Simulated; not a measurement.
# CaBi2: the cost of one run

Program: an electronic-structure code. Level of theory: DFT PBE, scalar-relativistic, plane waves, PAW. These are calculated values, not measurements.

**1. The structure to begin with**

Symmetry: F-43m, No. 216, cubic system. Conventional cell: a = 7.383 Å, b = 7.383 Å, c = 7.383 Å, α = 90.00°, β = 90.00°, γ = 90.00°. Ca (site symmetry -43m) has 4 Bi at 3.20 Å as nearest neighbours. Bi (site symmetry -43m) is surrounded by 4 Bi at 3.20 Å and 4 Ca at 3.20 Å. Bi (site symmetry -43m) has 4 Bi at 3.20 Å as nearest neighbours.

As a file:

```xyz
3
Lattice="0.0000 3.6917 3.6917 3.6917 0.0000 3.6917 3.6917 3.6917 0.0000" Properties=species:S:1:pos:R:3 pbc="T T T"
Ca    1.8458    1.8458    1.8458
Bi    3.6917    3.6917    3.6917
Bi    5.5375    5.5375    5.5375
```

A structure generator made this guess: random cell by space group and Wyckoff sites (F-43m, No. 216). Lengths come from tabulated atomic sizes and are only a guess.

**2. The guess as it stands, on a coarse mesh**

input.yaml

```yaml
crystal:
  lattice:
    - [0.0, 3.69169942, 3.69169942]
    - [3.69169942, 0.0, 3.69169942]
    - [3.69169942, 3.69169942, 0.0]
  atoms:
    - { symbol: Ca, position: [0.25, 0.25, 0.25] }
    - { symbol: Bi, position: [0.5, 0.5, 0.5] }
    - { symbol: Bi, position: [0.75, 0.75, 0.75] }
basis:
  ecutwfc: 420
kpoints:
  mp_grid: { grid: [4, 4, 4] }
hamiltonian:
  xc: pbe
scf:
  occupations: { method: gaussian, width: 0.1 }
  lower_state_search: "off"
output:
  forces: true
  stress: true
  eigenvalues: true
```

Run with:

```console
dft run input.yaml --threads 1 --pin off --max-ram 2048MiB --backend cpu --events-out ev --progress --plain --runs-dir out
```

Q: Estimate wall time and peak memory on 1 thread of Arm Neoverse V2, shared host.

About 1.7 s, with a peak of 0.3 GiB.
